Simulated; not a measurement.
# Two states of RbVF3

```yaml
crystal:
  lattice:
    - [4.05188, 0.00115, -0.05385]
    - [0.00115, 4.17721, -0.03108]
    - [-0.05385, -0.03108, 4.09543]
  atoms:
    - { symbol: Rb, position: [0.00994, 0.99668, 0.97026] }
    - { symbol: F, position: [0.53325, 0.48135, 0.03331] }
    - { symbol: F, position: [0.01548, 0.50423, 0.56486] }
    - { symbol: F, position: [0.50138, 0.01872, 0.51978] }
    - { symbol: V, position: [0.48441, 0.47304, 0.49988] }
```

Single point with r2SCAN. Cutoff 500 eV, PAW datasets, 5×4×5 (shifted by 0, 0.5, 0.5 steps) k mesh, fermi-dirac filling (width 0.1 eV).

State A: no moments (no spin polarisation). State B: V5 up (collinear spin).

Problem. Which state is lower, and how do they differ?

Solution. State B is lower by 493.8 meV an atom at zero smearing; in free energy at this smearing B lies -468.8 meV an atom from A.

| state | free energy (meV/atom) | largest moment in a small sphere (μB) | net moment (μB/cell) | gap on mesh (eV) | pressure (GPa) | largest force (eV/Å) |
| --- | --- | --- | --- | --- | --- | --- |
| A | 468.8 | 0.00 | 0.00 | metal | 5.2 | 3.33 |
| B | 0.0 | 2.09 | 3.00 | 2.33 | 8.8 | 3.18 |

Origin: a strained cell with displaced atoms, so it need not be a known compound. Caveats: an odd or shifted mesh can miss the band edges, so this level's true gap may be smaller; atoms or cell far from equilibrium; odd electron count without spin polarisation, so a magnetic state may lie lower; the Fermi level lies in a narrow band between gaps, which spin or distortion may split; correlation that this level lacks may open a gap in such a compound; the k mesh is coarse if the cell is a metal.

Of two timed runs behind this (inputs of 5 atoms), the shorter needed 28 s of wall time and the longer 83 s, on one thread of AMD EPYC 7R13 (Zen 3). Launch command: `dft run input.yaml --threads 1 --pin off --max-ram 2560MiB --backend cpu --events-out ev --progress --plain --runs-dir out`. The hosts were shared with other jobs. The program was a development build.
